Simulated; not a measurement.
**What a trial cell of NiPt3 relaxes into**

These are results of an electronic-structure code, DFT PBE, scalar-relativistic, plane waves, PAW, not measurements. Cutoff 420 eV, Γ-centred k mesh, Gaussian smearing, collinear spin, first started from parallel moments.

The start puts NiPt3 on the A15 structure type (Pm-3n, No. 223), with Ni in place of Si, Pt in place of Cr, at a guessed volume.

```
CELL_PARAMETERS angstrom
4.88770 0.00000 0.00000
0.00000 4.88770 0.00000
0.00000 0.00000 4.88770
ATOMIC_POSITIONS crystal
Ni 0.00000 0.00000 0.00000
Ni 0.50000 0.50000 0.50000
Pt 0.00000 0.50000 0.25000
Pt 0.00000 0.50000 0.75000
Pt 0.25000 0.00000 0.50000
Pt 0.75000 0.00000 0.50000
Pt 0.50000 0.75000 0.00000
Pt 0.50000 0.25000 0.00000
```

Cell and atoms relax at zero pressure; the relaxation can't lower the symmetry of the start. After a coarse first stage the cell is made exact in the group found at 0.06 Å.

Formation energies are uncorrected and refer to the elements' standard structures at the same level.

Task: Which crystal results?

Result: It keeps Pm-3n (No. 223). The result has the A15 structure. Conventional cell: a = 4.954 Å. Ni has 12 Pt at 2.77 Å; Pt has 2 Pt at 2.48 Å, 4 Ni at 2.77 Å and 8 Pt at 3.03 Å.

```cif
data_structure
_symmetry_space_group_name_H-M 'Pm-3n'
_symmetry_Int_Tables_number 223
_cell_length_a 4.9539
_cell_length_b 4.9539
_cell_length_c 4.9539
_cell_angle_alpha 90.000
_cell_angle_beta 90.000
_cell_angle_gamma 90.000
_cell_volume 121.57
loop_
_atom_site_label
_atom_site_type_symbol
_atom_site_symmetry_multiplicity
_atom_site_Wyckoff_symbol
_atom_site_fract_x
_atom_site_fract_y
_atom_site_fract_z
_atom_site_occupancy
Ni1 Ni 2 a 0.00000 0.00000 0.00000 1
Pt1 Pt 6 c 0.00000 0.50000 0.25000 1
```

Task: What are its volume, energy, gap and moment?

Result: The volume per atom is 15.20 Å³ and the density is 17.59 g/cm³. The energy over the elements is 0.27 eV/atom, the gap on the 8×8×8 mesh is 0 eV (a metal) and the net moment per atom is 0.21 μB. The largest site moment is 0.49 μB.

The final run used a 8×8×8 mesh on its 8-atom cell and 0.10 eV smearing. For metals, differences of a few meV/atom aren't resolved. Spin–orbit coupling is left out. A structure relaxed within its symmetry needn't be a true minimum.

Cost: 3 runs of about 6.5 core-minutes in all, on Arm Neoverse V2 (shared hosts).